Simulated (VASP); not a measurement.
Set up this calculation in VASP 6.6.1, as the native input.

* Task: relaxation of the atoms
* Functional: r2SCAN
* Potentials or basis: VASP PAW PBE potentials, release 64 (O)
* Cutoff: 600 eV
* k mesh: 1 × 1 × 1
* Occupations: gaussian, width 0.01 eV
* Spin: collinear spin, ferromagnetic start
* Starting moments: [1, 1] μB
* Further INCAR settings: ALGO = Normal; EDIFF = 1e-07; ISYM = 0; AMIX = 0.2; BMIX = 0.0001; IBRION = 2; EDIFFG = -0.005; NSW = 30

The structure of O2 lies in POSCAR:

```
O
1.0
   12.0000000000      0.0000000000      0.0000000000
    0.0000000000     12.4000000000      0.0000000000
    0.0000000000      0.0000000000     13.0000000000
O
2
Direct
    0.5000000000      0.5000000000      0.4535384615
    0.5000000000      0.5000000000      0.5464615385
```

These files were run (other wordings do the same):

INCAR

```
  ALGO = Normal
  AMIX = 0.2
  AMIX_MAG = 0.8
  BMIX = 1E-4
  BMIX_MAG = 1E-4
  EDIFF = 1E-7
  EDIFFG = -0.005
  ENCUT = 600
  IBRION = 2
  ISIF = 2
  ISMEAR = 0
  ISPIN = 2
  ISYM = 0
  LASPH = T
  LCHARG = F
  LMIXTAU = T
  LORBIT = 11
  LREAL = F
  LWAVE = F
  MAGMOM = 1 1
  METAGGA = R2SCAN
  NELM = 150
  NSW = 30
  PREC = Accurate
  SIGMA = 0.01
```

KPOINTS

```
k-points
0
Gamma
  1 1 1
```

Potentials or basis: VASP PAW PBE potentials, release 64 (O).

Launch:

```sh
$ cat potpaw_PBE.64/O/POTCAR > POTCAR
$ mpirun -np 1 vasp_std > vasp.out
```

Results of the run:

* Energy gained by relaxing: 4.1 meV/atom
* Ionic steps: 4
* Gap between the frontier levels: 3.45 eV
* Net moment: 2.00 μB per cell
* Site moments: O +0.83 μB
* Valence electrons inside the program's atomic spheres: O 4.92

Caveat: the standard files for N, O and F lose accuracy on very short bonds.

Wall time 26 min on 1 thread of Intel(R) Xeon(R) Platinum 8259CL CPU @ 2.50GHz (Skylake/Cascade Lake), on a shared host, peak memory 3.1 GiB.
